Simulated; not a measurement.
Structure: Ga4BiP3, ordered on the zincblende lattice (P-43m) with 8 atoms a cell, at its r2SCAN minimum. It is cubic, P-43m (No. 215); conventional cell a = 5.672 Å, 22.81 Å³ an atom. P has 4 Ga at 2.41 Å; Ga has 3 P at 2.41 Å and 1 Bi at 2.61 Å; Bi has 4 Ga at 2.61 Å.

```
P Ga Bi
1.0
     5.67176    0.00000    0.00000
     0.00000    5.67176    0.00000
     0.00000    0.00000    5.67176
P Ga Bi
3 4 1
Direct
  0.50000 0.00000 0.00000
  0.00000 0.50000 0.00000
  0.00000 0.00000 0.50000
  0.23474 0.76526 0.76526
  0.76526 0.23474 0.76526
  0.76526 0.76526 0.23474
  0.23474 0.23474 0.23474
  0.50000 0.50000 0.50000
```

3 runs of the program on this cell differ in the functional (and in the settings that go with it). Levels are in eV from each run's valence top; v1 is the last filled band, c1 the first empty one.

Run A, mean stress +0.3 GPa (compression positive):
```
point     v4     v3     v2     v1    c1    c2
    Γ  -3.01   0.00   0.00   0.00  0.64  1.89
    X  -2.48  -2.48  -1.40  -1.40  2.05  2.47
    M  -2.29  -1.81  -0.93  -0.93  2.82  2.82
```

Run B, mean stress 0.0 GPa (compression positive):
```
point     v4     v3     v2     v1    c1    c2
    Γ  -2.90   0.00   0.00   0.00  0.31  1.53
    X  -2.37  -2.37  -1.36  -1.36  1.60  2.11
    M  -2.21  -1.72  -0.90  -0.90  2.35  2.35
```

Run C, mean stress +2.3 GPa (compression positive):
```
point     v4     v3     v2     v1    c1    c2
    Γ  -2.76   0.00   0.00   0.00  0.02  1.17
    X  -2.27  -2.27  -1.31  -1.31  1.37  1.86
    M  -2.10  -1.64  -0.87  -0.87  2.05  2.05
```

Question: Match the runs to PBE, r2SCAN, HSE06.

Answer: A is HSE06, B is r2SCAN, C is PBE. In order of the gap: PBE 0.02, r2SCAN 0.31, HSE06 0.64 eV.

Spin-unpolarised throughout. Whether this structure exists isn't addressed.

Spin-orbit coupling is left out; in compounds of Pb, Bi, Tl or Hg it can lower a gap by up to about 1 eV, split its edges or invert the bands.

The stress of a hybrid is loosely converged in these runs.

Gaps or overlaps of about a tenth of an eV are at the limit of these meshes: between the points read a gap can be smaller or closed.

The meshes of the hybrids are coarse, so their gaps aren't converged to the digits shown.

Wall time of the runs with 8 atoms in the input: r2SCAN single point, 7.5 s on 2 threads; PBE band structure, 12 s on 2 threads; PBE relaxation, 13 s on 2 threads; r2SCAN relaxation, 31 s on 2 threads; HSE06 single point, 61 s on one NVIDIA H100 GPU, with 2 threads. They ran on 2 threads of AMD EPYC 7R13 (Zen 3), plus one NVIDIA H100 GPU for one of the runs. The times give a sense of scale, and aren't a controlled comparison. The hosts were shared, and the program was a development build.
